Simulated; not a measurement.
Input

```yaml
crystal:
  lattice:
    - [7.0041077748, 1.0e-10, 0.0]
    - [-3.5020538874, 6.0657352638, 0.0]
    - [0.0, 0.0, 1.3330298251]
  atoms:
    - { symbol: C, position: [0.0, 0.0, 0.0] }
    - { symbol: C, position: [0.3333333333, 0.6666666667, 0.5] }
    - { symbol: C, position: [0.6666666667, 0.3333333333, 0.5] }
hamiltonian:
  xc: blyp
  pseudopotentials:
    kind: paw
    paw:
      C: "pseudopotentials/C.paw"
basis:
  ecutwfc: 420
  fft_grid_basis: typed
kpoints:
  mp_grid: { grid: [6, 6, 27], shift: [0, 0, 0] }
magnetization:
  spin_polarized: false
scf:
  occupations: { method: fermi_dirac, width: 0.1 }
  lower_state_search: "off"
output:
  stress: true
  write_density: true
  write_potential: true
  elf: true
  volumetric_format: npy
```

and its output:

```
Engine: dft, aarch64-unknown-linux-gnu
Pseudopotentials: kind: paw
Pseudopotential: C, paw, valence charge 4, recommended cutoff 420 eV (normal) 
Functional definition: BLYP
  parameter beta = 0.0042
  parameter a = 0.04918
  parameter b = 0.132
  parameter c = 0.2533
  parameter d = 0.349
  exchange = b88_x(beta = beta)
  correlation = lyp_c(a = a, b = b, c = c, d = d)
Crystal: 3 atoms, lattice volume = 56.634 Å³
Basis set: ecut = 420 eV, 1115 PW (Γ), exchange–correlation on 96×96×18 points (8 copies of the dense FFT grid, shifted against one another)
Bands: 10, of which v1, the nominal top of the filled ones, is band 6 counted from 1 (5 counted from 0)
Symmetry: 24 space group operations
Space group: P6/mmm (ITA 191), of the structure as read, at distance tolerance 3.8e-5 Å
k-points: 98 of 972
Non-local potential: C, projectors of the file, l = 0: 2, l = 1: 2, l = 2: 1
PAW form: soft (Blöchl's): semilocal exchange-correlation on the pseudo side does not see the compensation charge
PAW frozen core: C, regenerated for the run's functional, and the local potential with it (the file was generated under x = pbe(κ = 0.804, μ = 0.2195149727645171), c = pbe(β = 0.06672455060314922))
PAW one-centre angular grid: C, 110 points (default); XC on 64 Gauss nodes
Initial density: superposition of atomic densities (neutral atoms: chi_scale 0, normalization atom), corrected by the library's trained network
Initial wavefunctions: pseudopotential atomic-orbital guess
Functional: x = b88, c = lyp
SCF iter   1: F=—  HF=-752.668186 eV  |F-HF|=—  |Δ(HF+E_count)|=         —  Δρ=8.92e-3  dr2=1.95e-2  ethr=1.77e-3  ⟨swp⟩=4.6  Hψ=6052  notcnv=0
SCF iter   2: F=—  HF=-752.664389 eV  |F-HF|=—  |Δ(HF+E_count)|=   3.80e-3  Δρ=1.25e-3  dr2=9.90e-4  ethr=1.62e-4  ⟨swp⟩=2.8  Hψ=2523  notcnv=0  defer=31
SCF iter   3: F=—  HF=-752.664068 eV  |F-HF|=—  |Δ(HF+E_count)|=   3.21e-4  Δρ=2.59e-4  dr2=1.83e-5  ethr=8.25e-6  ⟨swp⟩=2.1  Hψ=1493  notcnv=0  defer=31
SCF iter   4: F=—  HF=-752.664187 eV  |F-HF|=—  |Δ(HF+E_count)|=   1.19e-4  Δρ=3.91e-5  dr2=6.21e-7  ethr=1.52e-7  ⟨swp⟩=2.4  Hψ=1649  notcnv=0  defer=31
iter 5 did not close the SCF: its close was put off for the readings that it lacked (scf_convergence_deferred on its scf_iter line)
SCF iter   5: F=-752.664187 eV  HF=-752.664187 eV  |F-HF|=3.98e-9  |Δ(HF+E_count)|=   6.57e-8  Δρ=3.78e-6  dr2=1.06e-8  ethr=5.18e-9  ⟨swp⟩=1.7  Hψ=1229  notcnv=0  defer=31
SCF iter   6: F=-752.664187 eV  HF=-752.664187 eV  |F-HF|=3.30e-11  |Δ(HF+E_count)|=  2.00e-10  Δρ=3.76e-7  dr2=4.36e-11  ethr=8.81e-11  ⟨swp⟩=6.6  Hψ=5988  notcnv=0
SCF 1 converged in 6 iterations: F = -752.664187 eV  dr2 = 4.36e-11
SCF converged after 6 iterations
Free energy (F): -752.664187 eV
Harris-Foulkes:  -752.664187 eV  (|F-HF|=3.30e-11)
Internal energy: -752.635207 eV  (E = F + TS)
E sigma→0 (E₀):  -752.649697 eV
Entropy (-TS):   -0.028979 eV (-9.660 meV/atom)
Fermi energy:    0.514150 eV
--- Per-component energies (eV) ---
  E_band       = -90.565410
  E_kinetic    = 259.081477
  E_local      = -653.260584  (includes V_loc(G=0)·N_el)
  E_nonlocal   = 83.392745
  E_hartree    = 203.815792
  E_xc         = -135.469286
  E_vxc        = -166.498255  (∫ρ·V_xc dr)
  E_paw        = -303.195812  (= ΣΔE_a)
  E_vpaw       = -20.912505  (= ΣTr[D̂ρ^β])
  E_aug_tail   = 0.000027  (compensation charges beyond the density's cutoff)
  E_ewald      = -207.004530
  E_core_change = 0.004963  (= ΣΔE_core)
  E_smearing   = -0.028979  (= −TS)
  E_closure    = 0.000000  (closes the sum)
  Σ components = -752.664187   (vs F -752.664187, Δ=0.00e0)
--- Stress (GPa, compression-positive) ---
        0.366160      -0.000000       0.000000
       -0.000000       0.366160       0.000000
        0.000000       0.000000     -37.696465
  P = ⅓ Tr σ = -12.3214 GPa (-123.214 kbar)
--- Band table (eV; the first three rows and the last of 98) ---
  k-point 0: bands = ["-15.4795", "-15.3429", "-15.3428", "-4.6673", "-4.6673", "-4.6669", "-4.6669", "-4.1029", "-4.1029", "4.5937"]
  k-point 1: bands = ["-15.4120", "-15.2767", "-15.2766", "-4.5584", "-4.5584", "-4.5578", "-4.5578", "-3.9950", "-3.9950", "4.6884"]
  k-point 2: bands = ["-15.2105", "-15.0793", "-15.0792", "-4.2318", "-4.2318", "-4.2317", "-4.2317", "-3.6717", "-3.6717", "4.9716"]
  k-point 97: bands = ["-8.4343", "-8.4343", "-8.4342", "7.2891", "7.2891", "7.2901", "9.9902", "10.0326", "10.0326", "10.1001"]
```

The BLYP equation of state behind this (3 atoms in its input) needed 2.2 s (wall time) on 2 threads (processor not recorded). The program was a development build.
